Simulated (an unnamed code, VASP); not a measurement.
## TePt: VASP beside the unnamed code

```
CELL_PARAMETERS angstrom
4.00692 0.00000 0.00000
-2.00346 3.47009 0.00000
0.00000 0.00000 3.91056
ATOMIC_POSITIONS crystal
Pt 0.00000 0.00000 0.00000
Te 0.66667 0.33333 0.50000
```

Change from the starting cell: volume scaled by 1.04.

Alike in both runs: task single point; functional PBE; k mesh 8 × 8 × 7; occupations fermi-dirac, width 0.05 eV; no spin polarisation.

```csv
,VASP,unnamed code
version,VASP 6.6.1,unnamed code
potentials or method,"VASP PAW PBE potentials, release 64 (Pt, Te)",unnamed-code PAW
plane-wave cutoff (eV),520,420
valence electrons in the cell,16,34
```

The unnamed code gave:

```
gap on the k mesh at the Fermi level (eV)       : none
pressure (GPa)                                  : -13.0
largest component of the traceless stress (GPa) : 3.57
```

Q: What did VASP give for the same quantities?

A: gap on the k mesh at the Fermi level (eV): none; pressure (GPa): -13.2; largest component of the traceless stress (GPa): 3.60.

A gap of «none» marks a metal or a gap that the smearing closes. The two sets of potentials don't hold the same shells in valence.

The runs have no spin-orbit coupling, so splittings on Pt, Te are missing.

Run times:

|  | VASP | unnamed code |
| --- | --- | --- |
| wall time | not given | 2.2 s |
| run on | 1 core | 1 thread |
| processor | Intel Xeon Platinum 8259CL (Skylake/Cascade Lake) | Intel Xeon at 2.3 GHz |
| launch command | `mpirun -np 1 vasp_std > vasp.out` | `dft run input.yaml --threads 1 --pin off --max-ram 3584MiB --backend cpu --events-out ev --progress --plain --runs-dir out` |

Each run was timed once on a host shared with other jobs, which can slow it. A run may also have computed things that aren't shown. The unnamed code was a development build. These times show the scale of the cost.
